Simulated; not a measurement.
One element of this relaxed crystal is hidden as X:

```
cell (Å)
  3.334 0.000 0.000
  0.000 3.334 0.000
  0.000 0.000 3.334
  Hf 0.0000 0.0000 0.0000
  X 0.5000 0.5000 0.5000
```

All-electron LAPW under PBE, scalar-relativistic and without spin polarisation, finds it within 0.03 GPa of zero pressure, with a formation energy of -0.95 eV/atom from the elements, no gap. The structure needn't be the ground state.

Q: Which element is X?

A: Pt, which makes the crystal HfPt. This is the case that was computed; others weren't tested.

Of two timed runs behind this (inputs of 2 atoms), the shorter needed 7.6 s of wall time and the longer 79 s, on one thread of Arm Neoverse V1. The hosts were shared, so the times are rough. The program was a development build.
